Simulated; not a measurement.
ZrS2 in the CdCl2-type structure was relaxed with 3 functionals, cell and atoms free, the symmetry of the start kept (meshes: PBE-D3(BJ) 6×6×6, r2SCAN+rVV10 8×8×8, PBE-D4 8×8×8). Computed, not measured; no magnetism was allowed, and whether the structure is a known phase isn't checked.

The PBE-D3(BJ) result:
```
Zr S
1.0
     1.82345    1.05277    5.85980
    -1.82345    1.05277    5.85980
     0.00000   -2.10553    5.85980
Zr S
1 2
Direct
  0.00000 0.00000 0.00000
  0.25072 0.25072 0.25072
  0.74928 0.74928 0.74928
```

It is trigonal, R-3m (No. 166); conventional cell a = 3.647 Å, c = 17.579 Å, 22.50 Å³ an atom. Around Zr lie 6 S at 2.56 Å; around S lie 3 Zr at 2.56 Å.

Question: Order the functionals by the relaxed volume, smallest first.
A. PBE-D4
B. PBE-D3(BJ)
C. r2SCAN+rVV10

Answer: B (22.50 Å³/atom), A (22.99 Å³/atom), C (23.40 Å³/atom).

Question: What lattice does r2SCAN+rVV10 give?

Answer: a = 3.679 Å, c = 17.968 Å; the volume differs by +4.0 % from PBE-D3(BJ)'s. Zr has 6 S at 2.57 Å; S has 3 Zr at 2.57 Å.

Question: What lattice does PBE-D4 give?

Answer: a = 3.655 Å, c = 17.886 Å; the volume differs by +2.2 % from PBE-D3(BJ)'s. Around Zr lie 6 S at 2.56 Å; around S lie 3 Zr at 2.56 Å.

Wall time of the runs with 3 atoms in the input: PBE band structure, 6.6 s; PBE-D4 relaxation, 16 s; PBE-D3(BJ) relaxation, 19 s; r2SCAN+rVV10 relaxation, 92 s. They ran on 2 threads of Arm Neoverse N1. The times give a sense of scale, and aren't a controlled comparison. The hosts were shared, so the times are rough. The program was a development build.
